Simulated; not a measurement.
Method: DFT PBE, scalar-relativistic, plane waves, PAW. All cells share a 420 eV cutoff and Γ-centred k meshes spaced at most about 0.3 Å⁻¹ (2π included). No spin polarisation in the final relaxations.

These are static total energies at zero pressure. All come from trial cells, and lower structures may exist.

**Question.** These unrelaxed guesses for LiCl are each relaxed within their symmetry. Order them by the energy at which they end, lowest first.
A.

```
CELL_PARAMETERS angstrom
3.43702 0.00000 0.00000
-1.71851 2.97655 0.00000
0.00000 0.00000 7.72591
ATOMIC_POSITIONS crystal
Li 0.00000 0.50000 0.33333
Li 0.50000 0.00000 0.00000
Li 0.50000 0.50000 0.66667
Cl 0.50000 0.50000 0.16667
Cl 0.00000 0.50000 0.83333
Cl 0.50000 0.00000 0.50000
```

B.

```
CELL_PARAMETERS angstrom
6.07376 0.00000 0.00000
0.00000 6.07376 0.00000
0.00000 0.00000 6.07376
ATOMIC_POSITIONS crystal
Li 0.75000 0.50000 0.00000
Li 0.50000 0.00000 0.75000
Li 0.00000 0.75000 0.50000
Li 0.00000 0.25000 0.50000
Li 0.25000 0.50000 0.00000
Li 0.50000 0.00000 0.25000
Cl 0.50000 0.75000 0.00000
Cl 0.75000 0.00000 0.50000
Cl 0.00000 0.50000 0.75000
Cl 0.25000 0.00000 0.50000
Cl 0.00000 0.50000 0.25000
Cl 0.50000 0.25000 0.00000
```

**Answer.** B (ends in Pm-3n, 0 meV/atom), A (ends in P6_422, 27 meV/atom).

Cells relaxed within their symmetry can be saddle points. The part of the Crystallography Open Database at hand lists LiCl in space group No. 225, which no cell shown has. Some candidate types were left out of the draw beforehand, so a known form may be missing.

Of two of the runs behind this (PBE cell relaxation; inputs of 6 to 12 atoms), the shorter took 5.8 s of wall time and the longer 9.9 s, on one thread of AMD EPYC 9R45 (Zen 5). Launch command: `dft run input.yaml --threads 1 --pin off --max-ram 2560MiB --backend cpu --events-out ev --progress --plain --runs-dir out`. The hosts were shared, and the program was a development build.
